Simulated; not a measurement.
Computed with DFT PBE, scalar-relativistic, plane waves, PAW. Settings: cutoff 420 eV, Γ-centred meshes spaced at most about 0.3 Å⁻¹, and about 0.25 Å⁻¹ or finer for metals (2π included), Gaussian smearing. No spin polarisation.

Temperature and zero-point effects are left out.

Two forms of ScGaTeSe₂ were relaxed alike.

A.

```
CELL_PARAMETERS angstrom
5.04268 0.00000 0.00000
-2.52134 4.36709 0.00000
0.00000 0.00000 5.72696
ATOMIC_POSITIONS crystal
Sc 0.00000 0.00000 0.00000
Ga 0.66667 0.33333 0.00000
Te 0.00000 0.00000 0.50000
Se 0.33333 0.66667 0.23592
Se 0.33333 0.66667 0.76408
```

B.

```
CELL_PARAMETERS angstrom
4.01893 0.00000 0.00000
0.00000 4.01893 0.00000
0.00000 0.00000 10.21111
ATOMIC_POSITIONS crystal
Sc 0.50000 0.50000 0.50000
Ga 0.00000 0.00000 0.50000
Te 0.50000 0.50000 0.00000
Se 0.50000 0.50000 0.25911
Se 0.50000 0.50000 0.74089
```

Problem. Which form is favoured at zero pressure, and by what margin per atom?

Solution. A is lower, by 94 meV/atom. A has space group P-6m2 (No. 187), 25.2 Å³/atom and no gap on its mesh; B has space group P4/mmm (No. 123), 33.0 Å³/atom and no gap. Counting Se or Te atoms around Ga and Sc (for each partner element, those within 1.25 times its shortest distance or 1.15 times the sum of covalent radii, where it is the nearest in units of that sum or under 1.3; a plus sign parts groups by distance over the sum of covalent radii; the shortest distance is added where it exceeds 1.18 times the sum of covalent radii), A has Sc 2+6, Ga 6 from 3.2 Å and B has Sc 2, Ga 8 from 3.8 Å. The denser one is the lower, and pressure would at first widen the difference. In A, Sc has 2 Te at 2.86 Å, 3 Ga at 2.91 Å and 6 Se at 3.21 Å; around Ga lie 3 Sc at 2.91 Å and 6 Se at 3.21 Å; Te is surrounded by 2 Sc at 2.86 Å and 6 Se at 3.28 Å; Se has 1 Se at 2.70 Å, 1 Se at 3.02 Å, 3 Ga at 3.21 Å, 3 Sc at 3.21 Å and 3 Te at 3.28 Å. In B, Sc has 2 Se at 2.46 Å and 4 Ga at 2.84 Å; around Ga lie 4 Sc at 2.84 Å; Te has 2 Se at 2.65 Å; Se has 1 Sc at 2.46 Å and 1 Te at 2.65 Å. Both come from invented guesses. The lowest form computed isn't among them: it has space group P3m1 (No. 156), 28.0 Å³/atom and lies 0.74 eV/atom below the best shown.

Spin–orbit coupling, which can matter for Te, is left out. Cells relaxed within their symmetry can be saddle points. Some candidate types were left out of the draw beforehand, so a known form may be missing.
